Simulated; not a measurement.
Method: DFT PBE, scalar-relativistic, plane waves, PAW. Each cell gets a short relaxation within its symmetry: 420 eV, a coarse mesh through Γ, smearing of 0.15 eV, at most 16 steps to 0.08 eV/Å and 0.8 GPa. No spin polarisation. Energies are free energies per atom, good to about 0.1 eV/atom between metallic cells, end volumes are rough, and groups of ends are read at 0.1 Å.

Two unrelaxed guesses for Na₃GeBH₂:

Cell 1.

```
Na Ge B H
1.0
     2.63242    1.51983    4.85174
    -2.63242    1.51983    4.85174
     0.00000   -3.03965    4.85174
Na Ge B H
3 1 1 2
Direct
  0.61786 0.38214 0.00000
  0.00000 0.61786 0.38214
  0.38214 0.00000 0.61786
  0.00000 0.00000 0.00000
  0.50000 0.50000 0.50000
  0.87285 0.87285 0.87285
  0.12715 0.12715 0.12715
```

Cell 2.

```
Na Ge B H
1.0
     3.10139    1.79059    3.23259
    -3.10139    1.79059    3.23259
     0.00000   -3.58118    3.23259
Na Ge B H
3 1 1 2
Direct
  0.50000 0.50000 0.00000
  0.00000 0.50000 0.50000
  0.50000 0.00000 0.50000
  0.00000 0.00000 0.00000
  0.50000 0.50000 0.50000
  0.73313 0.73313 0.73313
  0.26687 0.26687 0.26687
```

Q: Which is lower as given, and which after relaxing?

A: As given, cell 2 is lower by 0.94 eV/atom. Relaxed, both fall into the same structure. Cell 1 goes from R32 at 16.6 Å³/atom to R-3m at 18.8 Å³/atom and gains 1.16 eV/atom. Cell 2 goes from R-3m at 15.4 Å³/atom to R-3m at 18.8 Å³/atom and gains 0.22 eV/atom. The closest pair in cell 1 goes from Ge–H at 1.85 Å to Ge–H at 2.14 Å. The closest pair in cell 2 goes from Na–H at 1.90 Å to B–H at 2.13 Å. At the end, in cell 1: Na has 2 H at 2.22 Å and 2 B at 2.54 Å; Ge is surrounded by 2 H at 2.14 Å; B has 2 H at 2.19 Å and 6 Na at 2.54 Å; H has 1 Ge at 2.14 Å, 1 B at 2.19 Å and 3 Na at 2.22 Å. The lowest end among all the guesses of this search lies 0.73 eV/atom under the better of the two.

With hydrogen, zero-point motion can shift such differences by 10 meV/atom or more.

Run times: of two of the runs behind this (PBE cell relaxation; inputs of 7 atoms), the shorter needed 20 s of wall time and the longer 58 s, on one thread of Intel Xeon at 2.7 GHz. Launch command: `dft run input.yaml --threads 1 --pin off --max-ram 2560MiB --backend cpu --events-out ev --progress --plain --runs-dir out`. The hosts were shared, and the program was a development build.
